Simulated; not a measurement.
**LaOF (PbFCl-type structure)**

The computed numbers are results of HSE06, scalar-relativistic (no spin polarisation) in a plane-wave PAW code at 420 eV, 4×4×4 k-mesh, Gaussian smearing of 0.05 eV. The datasets are the program's generated set soft_2.

```
La O F
1.0
     4.01819    0.00000    0.00000
     0.00000    4.01819    0.00000
     0.00000    0.00000    5.99424
La O F
2 2 2
Direct
  0.50000 0.00000 0.20447
  0.00000 0.50000 0.79553
  0.00000 0.00000 0.00000
  0.50000 0.50000 0.00000
  0.50000 0.00000 0.60787
  0.00000 0.50000 0.39213
```

The Crystallography Open Database holds a cell of this formula and space group, from which this one stands far in volume, proportions or bonds. The database's entry of this formula in the relaxed cell's space group, P4/nmm, has axes of 4.085 × 4.085 × 5.830 Å and 16.21 Å³/atom (2015), the relaxed one 4.018 × 4.018 × 5.994 Å and 16.13.

At this volume the pressure is -0.29 GPa; it isn't quite the equilibrium of this level of theory.

The cell has space group P4/nmm (read at 0.01 Å). In it the stress is -0.27, -0.27, -0.32, 0.00, 0.00, 0.00 GPa and the largest force component 0.007 eV/Å. Each change below starts from this cell, without further relaxation. Stress is in GPa, positive in compression, in the order xx, yy, zz, yz, xz, xy; energies are counted from the cell above.

Problem. What happens when atom 6 (F) is moved by 0.05 Å along y?

Solution. The energy changes by 0.8 meV per cell, and the force on it along the shift is -0.0333 eV/Å (−F/u = 0.67 eV/Å²). Stress: -0.27, -0.27, -0.32, 0.09, 0.00, 0.00.
```tsv
atom	Fx (eV/Å)	Fy	Fz
La1	0.000	-0.057	0.008
La2	0.000	0.026	-0.008
O3	0.000	0.017	-0.002
O4	0.000	0.004	0.000
F5	0.000	0.043	0.008
F6	0.000	-0.033	-0.005
```

Problem. A single strain component, atoms carried along, gave the stress -0.25, -0.25, -0.31, 0.00, 0.00, 0.91. Which component, and about how large?

Solution. An engineering strain of -2 % in xy; the energy changes by 5.2 meV per cell.

Scalar-relativistic only: spin–orbit splittings of the heavy atoms' levels are missing. Pressures of hybrids are less tightly converged.

Time and hardware: 3 timed runs behind this (HSE06 single point; inputs of 6 atoms) took 43 s to 4.8 min of wall time each, on 4 threads of AMD EPYC 7R43 (Zen 3). Launch command: `dft run input.yaml --threads 4 --pin off --max-ram 8192MiB --backend cpu --events-out ev --progress --plain --runs-dir out`. The hosts were shared, so the times are rough. The program was a development build.
